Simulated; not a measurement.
The calculation used DFT PBE, scalar-relativistic, plane waves, PAW. All cells share a 420 eV cutoff and Γ-centred k meshes spaced at most about 0.3 Å⁻¹ (2π included). No spin polarisation in the final relaxations.

Temperature and zero-point effects are left out.

Compare these two cells of Sn₄SeS₃, each relaxed at this level.

A.

```xyz
8
Lattice="2.0873 1.2051 13.6263 -2.0873 1.2051 13.6263 0.0000 -2.4102 13.6263" Properties=species:S:1:pos:R:3 pbc="T T T"
Sn    0.0000    0.0000   25.4453
Sn    0.0000    0.0000   35.7343
Sn    0.0000    0.0000    5.1446
Sn    0.0000    0.0000   15.4336
Se    0.0000    0.0000    0.0000
S     0.0000    0.0000   10.1523
S     0.0000    0.0000   20.4394
S     0.0000    0.0000   30.7266
```

B.

```xyz
8
Lattice="4.5143 0.0000 0.0000 0.0000 4.0644 0.0000 -0.0079 0.0000 11.5074" Properties=species:S:1:pos:R:3 pbc="T T T"
Sn    2.8991    2.0322    7.0647
Sn    0.4696    0.0000   10.0708
Sn    1.6607    0.0000    4.3674
Sn    3.9055    2.0322    1.4415
Se    2.3732    2.0322    9.8164
S     2.1734    0.0000    1.7741
S     0.1032    0.0000    7.4411
S     4.4406    2.0322    4.0536
```

Task: Which form is favoured at zero pressure, and by what margin per atom?

Result: B is lower, by 34 meV/atom. A has Se and S ordered on rock salt sites, space group R-3m (No. 166), 25.7 Å³/atom and a gap of 0.23 eV on its mesh; B has space group Pm (No. 6), 26.4 Å³/atom and a gap of 0.82 eV. Counting S or Se atoms around Sn (for each partner element, those within 1.25 times its shortest distance or 1.15 times the sum of covalent radii, where it is the nearest in units of that sum or under 1.3; a plus sign parts groups by distance over the sum of covalent radii; the shortest distance is added where it exceeds 1.18 times the sum of covalent radii; a slash parts the counts of unlike sites), A has Sn 6/6 from 2.9 Å and B has Sn 3/3+2. Both come from invented guesses.

Weakly bound directions are ill-defined at this level, which has no dispersion term (Pm), and this can change margins and order among such cells. Kohn–Sham gaps at this level usually fall short of measured ones. Cells relaxed within their symmetry can be saddle points.

Cost: of two of the runs behind this (PBE cell relaxation; inputs of 8 atoms), the shorter took 6.6 min of wall time and the longer 9.4 min, on one thread of Arm Neoverse V2. Launch command: `dft run input.yaml --threads 1 --pin off --max-ram 2560MiB --backend cpu --events-out ev --progress --plain --runs-dir out`. The hosts were shared, so the times are rough. The program was a development build.
